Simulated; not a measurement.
Computed with an electronic-structure code (plane waves, PAW, 420 eV cutoff): PBE, scalar-relativistic, collinear spin, 10×10×10 k-mesh, Gaussian smearing of 0.05 eV. The datasets are the program's generated set soft_2.

The calculation on XNi2Si2, where X is one element, gave:

```json
{
 "Space group": "I4/mmm (No. 139)",
 "Conventional cell": "a = 3.917 Å, b = 3.917 Å, c = 9.508 Å, α = 90.00°, β = 90.00°, γ = 90.00°",
 "Volume": "14.59 Å³/atom",
 "Band gap": "zero (metallic)",
 "Density of states at the Fermi level": "0.77 states/(eV·atom)",
 "Magnetic state": "non-magnetic",
 "Site spin moments": "none",
 "Bader charges": "X 1.63; Ni -0.58; Si -0.24 e",
 "f electrons (orthogonalised atomic orbitals)": "X 13.99",
 "Formation energy from the elements (0 K, uncorrected)": "-0.82 eV/atom",
 "Bulk modulus (Birch–Murnaghan)": "138 GPa",
 "Pressure derivative B0′": "4.1"
}
```

Sites: X on 2a, Ni on 4d, Si on 4e.

Which element is X?
A. Ta
B. Lu
C. Tm
D. Hf

B. X is Lu, so the compound is LuNi2Si2.

The start was a prototype's sites filled with these elements; the Crystallography Open Database holds the compound in this structure.

Spin–orbit coupling, which matters for such heavy elements, is left out.

Timing: 8 of the runs behind this (inputs of 5 atoms) took 65 to 86 s of wall time each (median 74 s), on 4 threads of Arm Neoverse V1. Launch command: `dft run input.yaml --threads 4 --pin off --max-ram 8192MiB --backend cpu --events-out ev --progress --plain --runs-dir out`. The hosts were shared, and the program was a development build.
